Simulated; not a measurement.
`CC(=O)OBF` + `BO` → `BOBF` + `CC(=O)O` at 500 K and 1 bar (ligand exchange at a B–O bond).

Calculated with an electronic-structure code (gas phase, PBE0-D4/def2-TZVP geometries, no zero-point term in ΔE). CCSD(T)/CBS is the MP2 limit (def2-TZVPP, def2-QZVPP) plus CCSD(T) − MP2 in def2-TZVPP, frozen cores. This one scheme is used for every species. Each species was taken in one conformer, which may not be the lowest.

```
    species  CCSD(T)/CBS energy (Eh)  H − E (kJ/mol)  S (J/(mol·K))
`CC(=O)OBF`               -353.55713           221.3          400.6
       `BO`               -101.80414           113.6          256.0
     `BOBF`               -226.48924           141.2          332.3
  `CC(=O)O`               -228.87529           193.9          329.7
```

H − E and S are ideal-gas, rigid-rotor, harmonic terms from PBE0-D4/def2-TZVP, for one conformer and one mirror image of each species. 1 Eh = 2625.50 kJ/mol, R = 8.31446 J/(mol·K).

Task: By hand: ΔE, ΔH, ΔS and ΔG.

Result: ΔE = (-226.48924) + (-228.87529) − (-353.55713) − (-101.80414) = -0.00326 Eh = -8.6 kJ/mol. Δ(H − E) = 141.2 + 193.9 − 221.3 − 113.6 = 0.2, so ΔH = -8.4 kJ/mol. ΔS = 332.3 + 329.7 − 400.6 − 256.0 = 5.4 J/(mol·K). ΔG = -8.4 − 500 × (5.4)/1000 = -11.1 kJ/mol.

Task: By hand: the equilibrium constant, and the temperature at which ΔG would vanish if ΔH and ΔS stayed fixed.

Result: log₁₀ K = −ΔG/(RT ln 10) = 1.2. ΔH and −TΔS have one sign here, so there is no such temperature.

The number of gas molecules stays the same, so ΔS is small and ΔH decides. A doubt of 5 kJ/mol in ΔE shifts log₁₀ K by 0.5 here. Other conformers and mirror images would add mixing entropy, several J/(mol·K) or more a flexible species. These are equilibria of isolated gas molecules and say nothing of rates. Largest T1 diagnostic: 0.015 (customary marks: 0.02 for closed shells, 0.045 for open ones).

ΔS is within the doubt of such terms, so its sign, and with it that verdict, could turn.

Wall times of runs on species here (5 to 10 atoms): PBE0-D4/def2-TZVPP single point (4 runs), 0.65 to 1.9 s each on 2 to 4 threads; MP2/def2-QZVPP single point (3 runs), 8.5 to 15 s each on 2 to 4 threads; PBE0-D4/def2-TZVP relaxation (4 runs), 3.9 to 22 s each on 2 to 4 threads; CCSD(T)/def2-TZVPP single point (4 runs), 2.5 s to 2.4 min each on 2 to 4 threads; CCSD(T)/def2-QZVPP single point, 37 s on 2 threads; PBE0-D4/def2-TZVP vibrational analysis (4 runs), 13 s to 1.7 min each on 2 to 4 threads. They ran on Arm Neoverse V1 or Arm Neoverse V2 (where recorded). Some hosts were shared, and the program was a development build.
